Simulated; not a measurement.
Method: DFT PBE, scalar-relativistic, plane waves, PAW. All cells share a 420 eV cutoff and Γ-centred k meshes spaced at most about 0.3 Å⁻¹ (2π included). No spin polarisation.

Temperature and zero-point effects are left out.

Compare these two cells of YSF, each relaxed at this level.

1.

```
Y S F
1.0
     3.98228    0.00000    0.00000
    -1.99114    3.44876    0.00000
     0.00000    0.00000    8.54208
Y S F
2 2 2
Direct
  0.33333 0.66667 0.87133
  0.66667 0.33333 0.37133
  0.33333 0.66667 0.19562
  0.66667 0.33333 0.69561
  0.00000 0.00000 0.43305
  0.00000 0.00000 0.93305
```

2.

```
Y S F
1.0
     3.78859    0.00000    0.00000
     0.00000    3.78859    0.00000
     0.00000    0.00000    6.86814
Y S F
2 2 2
Cartesian
  0.0000 1.8943 5.2984
  1.8943 0.0000 1.5697
  0.0000 1.8943 2.4489
  1.8943 0.0000 4.4192
  0.0000 0.0000 0.0000
  1.8943 1.8943 0.0000
```

**Question.** Which would you expect to be lower, and how large is the difference?

**Answer.** Cell 2 is lower, by 80 meV/atom. Cell 1 has space group P6_3mc (No. 186), 19.6 Å³/atom and a gap of 3.18 eV on its mesh; cell 2 has space group P4/nmm (No. 129), 16.4 Å³/atom and a gap of 1.33 eV. Counting F or S atoms around Y (for each partner element, those within 1.25 times its shortest distance or 1.15 times the sum of covalent radii, where it is the nearest in units of that sum or under 1.3), cell 1 has Y 7 and cell 2 has Y 9. The denser one is the lower, and pressure would at first widen the difference. Origin: cell 1, invented; cell 2, reached from a Materials Project cell, among other starts.

Kohn–Sham gaps at this level usually fall short of measured ones. Cells relaxed within their symmetry can be saddle points.
